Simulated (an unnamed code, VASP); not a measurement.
# One calculation of BeH2, two programs

```
Be H
1.0
    -2.38766    2.38766    2.38766
     2.38766   -2.38766    2.38766
     2.38766    2.38766   -2.38766
Be H
3 6
Direct
  0.50000 0.00000 0.50000
  0.50000 0.50000 0.00000
  0.00000 0.50000 0.50000
  0.50000 0.75000 0.25000
  0.50000 0.25000 0.75000
  0.25000 0.75000 0.50000
  0.75000 0.25000 0.50000
  0.25000 0.50000 0.75000
  0.75000 0.50000 0.25000
```

Alike in both runs: task relaxation of cell and atoms; functional PBE; k mesh 6 × 6 × 6; occupations gaussian, width 0.1 eV; no spin polarisation.

```csv
,VASP,unnamed code
version,VASP 6.6.1,unnamed code
potentials or method,"VASP PAW PBE potentials, release 64 (Be, H)","scalar-relativistic, plane waves, PAW"
plane-wave cutoff (eV),600,420
valence electrons in the cell,12,12
```

```csv
,VASP,unnamed code,unnamed code less VASP
"gap on the k mesh at the Fermi level, each at its own relaxed structure (eV)",none,none,-
relaxed volume (Å³/atom),11.80,11.97,+0.176
relaxed cell length with the largest relative difference (Å),5.167,5.192,+0.0256
energy change over the relaxation (meV/atom),-646,-656,-10.3
```

A gap of «none» marks a metal or a gap that the smearing closes.

Caveats: the volume moved by over 15 %.

Cost of the runs:

- unnamed code: 12 s of wall time on 1 thread of an Arm Neoverse V2, started by `dft run input.yaml --threads 1 --pin off --max-ram 2048MiB --backend cpu --events-out ev --progress --plain --runs-dir out`.

Each run was timed once on a host shared with other jobs, which can slow it. The unnamed code's time covers its whole relaxation, of 9 steps. The unnamed code was a development build. These times show the scale of the cost.
